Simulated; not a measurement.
Is this ZrO₂ structure stable?

The cell was found from a structure generator's guess, not taken from experiment.

The calculation used DFT PBE, scalar-relativistic, plane waves, PAW. The final run on the 3-atom cell used 420 eV, a Γ-centred 12×12×1 mesh, 0.02 eV smearing and no spin polarisation.

This is a two-dimensional sheet: the third axis spans vacuum and isn't periodic.

```cif
data_structure
_symmetry_space_group_name_H-M 'P 1'
_symmetry_Int_Tables_number 1
_cell_length_a 3.2766
_cell_length_b 3.2766
_cell_length_c 28.0329
_cell_angle_alpha 90.000
_cell_angle_beta 90.000
_cell_angle_gamma 120.000
_cell_volume 260.64
loop_
_atom_site_label
_atom_site_type_symbol
_atom_site_fract_x
_atom_site_fract_y
_atom_site_fract_z
_atom_site_occupancy
Zr1 Zr 0.00000 0.00000 0.30322 1
O1 O 0.66667 0.33333 0.33762 1
O2 O 0.33333 0.66667 0.26881 1
```

The zero of energy is the elements' standard structures at the same level (O₂ as a molecule); no fitted shifts are applied.

Task: These tests were run: energy against the elements; random kick, then relaxation without symmetry; phonons on a 3×3×1 q mesh. What do they show?

Result:

```
                                         test                         result
                  energy against the elements                 −3.200 eV/atom
random kick, then relaxation without symmetry                        returns
                    phonons on a 3×3×1 q mesh  no imaginary mode on the mesh
```

It fails none of these tests. Other phases of the system weren't compared here, so this isn't yet thermodynamic stability.

The kick test ran on a coarse mesh. The run for the phonons used a 12×12×1 k mesh.

Wall-clock times, where recorded: PBE single point (3 atoms), 2.5 s; PBE cell relaxation (2 runs, 3 atoms), 16 s each; PBE phonon run, 10 min. They ran on one thread of Arm Neoverse V1. Launch command: `dft run input.yaml --threads 1 --pin off --max-ram 2048MiB --backend cpu --events-out ev --progress --plain --runs-dir out`. Each time covers all that its run computed. The hosts were shared with other jobs. The program was a development build.
